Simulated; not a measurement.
A crystal relaxed with r2SCAN in a plane-wave code has space group R-3m:H (No. 166) and a = 4.132 Å, c = 17.109 Å.

```tsv
atom	site	x	y	z
Cu	3a	0.0000	0.0000	0.0000
La	3b	0.6667	0.3333	0.8333
Xx	6c	0.3333	0.6667	0.9263
```

r2SCAN gives an indirect gap of 1.66 eV, from T–H₂ (0.82 of the way from T) to F; the least direct gap is 2.01 eV at k = (1/8, -1/2, -1/2). With PBE the valence top lies at T–H₂ (0.82 of the way from T) and the conduction bottom at F, 1.46 eV higher; the smallest vertical gap, at F–Γ (0.50 of the way from F), is 1.77 eV. Meshes: r2SCAN 8×8×8, PBE 8×8×8. r2SCAN's ε∞ is 8.6 along x and y, 7.8 along z.

Problem. Which element is Xx?
A. Se
B. S
C. Te
D. O

Solution. B. Xx is S: CuLaS₂ as one 4-atom ordering (R-3m) on the rocksalt lattice. Cu is surrounded by 6 S at 2.70 Å; La is surrounded by 6 S at 2.87 Å; S is surrounded by 3 Cu at 2.70 Å and 3 La at 2.87 Å.

Simulation only: spin-unpolarised, and no claim that this is the phase found in nature.

The runs are scalar-relativistic, without spin-orbit coupling.

Where an edge lies off the special points, it is a point of the mesh or the k point where a search put PBE's edge or least direct gap, reused for the other functionals, whose own edges may lie a little apart.

Coordinates of k points refer to the reciprocal vectors of the primitive cell of the runs.

Time and hardware: 6 timed runs behind this (inputs of 4 atoms) needed 5.1 s to 5.3 min of wall time each (median 17 s), on 2 threads (processor not recorded). For example: PBE band structure, 6.5 s; r2SCAN single point, 16 s; PBE relaxation, 19 s; r2SCAN relaxation, 29 s. The times give a sense of scale, and aren't a controlled comparison. The program was a development build.
